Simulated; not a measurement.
The calculation used DFT PBE, scalar-relativistic, plane waves, PAW. All cells share a 420 eV cutoff and Γ-centred k meshes spaced about 0.3 Å⁻¹ or finer (0.25 for metals, 2π included). No spin polarisation in the final relaxations.

All energies are static (0 K, no zero-point motion). All come from trial cells, and lower structures may exist.

Question: Order these relaxed structures of Zn4Te3O by energy, lowest first, with the energy over the lowest of them.
A.

```xyz
8
Lattice="6.6244 0.0000 0.0000 0.0000 6.6244 0.0000 0.0000 0.0000 6.6244" Properties=species:S:1:pos:R:3 pbc="T T T"
Zn    1.1491    5.4753    5.4753
Zn    1.1491    1.1491    1.1491
Zn    5.4753    1.1491    5.4753
Zn    5.4753    5.4753    1.1491
Te    0.0000    3.3122    0.0000
Te    3.3122    0.0000    0.0000
Te    0.0000    0.0000    3.3122
O     0.0000    0.0000    0.0000
```

B.

```xyz
8
Lattice="-2.9139 2.9139 5.6476 2.9139 -2.9139 5.6476 2.9139 2.9139 -5.6476" Properties=species:S:1:pos:R:3 pbc="T T T"
Zn    1.7425    1.7425    4.4388
Zn    1.1714    1.1714   -1.2088
Zn    1.7425   -1.7425    6.8564
Zn   -1.7425    1.7425    6.8564
Te    0.0000    0.0000    5.6476
Te    2.9139    0.0000    2.8238
Te    0.0000    2.9139    2.8238
O     0.0000    0.0000    0.0000
```

C.

```xyz
8
Lattice="4.1468 0.0000 0.0000 0.0000 4.1468 0.0000 0.0000 0.0000 11.1707" Properties=species:S:1:pos:R:3 pbc="T T T"
Zn    0.0000    2.0734    0.7127
Zn    2.0734    0.0000   10.4580
Zn    2.0734    0.0000    3.9608
Zn    0.0000    2.0734    7.2099
Te    2.0734    2.0734    2.3497
Te    2.0734    2.0734    8.8210
Te    0.0000    0.0000    5.5853
O     0.0000    0.0000    0.0000
```

D.

```xyz
8
Lattice="4.1551 0.0000 0.0000 0.0000 8.4150 0.0000 0.0000 0.0000 5.5540" Properties=species:S:1:pos:R:3 pbc="T T T"
Zn    0.0000    2.5612    5.3291
Zn    2.0776    0.0000    2.6436
Zn    0.0000    5.8538    5.3291
Zn    2.0776    4.2075    3.2407
Te    2.0776    2.2926    1.3983
Te    0.0000    0.0000    4.2324
Te    2.0776    6.1224    1.3983
O     0.0000    4.2075    4.1983
```

Answer: B (0 meV/atom), D (39 meV/atom), C (66 meV/atom), A (122 meV/atom). Forms: B I-42m; D Pmm2; C P-4m2; A P-43m. Counting O or Te atoms around Zn (for each partner element, those within 1.25 times its shortest distance or 1.15 times the sum of covalent radii, where it is the nearest in units of that sum or under 1.3; a plus sign parts groups by distance over the sum of covalent radii; a slash parts the counts of unlike sites): B has Zn 4; D has Zn 2+2/4; C has Zn 2+2/4; A has Zn 4.

These runs have no spin–orbit coupling, which can matter for Te. With atoms moved at random, Pmm2 (by 42 meV/atom) and P-4m2 (by 15 meV/atom) fell into a lower structure. Without a clear test, and held by symmetry: I-42m and P-43m. Some structure types and database cells were kept out of the candidates from the start, so a known form may be missing.

Run times: 8 of the runs behind this (PBE cell relaxation; inputs of 8 atoms) needed 9.2 s to 4.6 min of wall time each (median 41 s), on one thread of Intel Xeon 6975P-C (Granite Rapids). Launch command: `dft run input.yaml --threads 1 --pin off --max-ram 2560MiB --backend cpu --events-out ev --progress --plain --runs-dir out`. The hosts were shared, and the program was a development build.
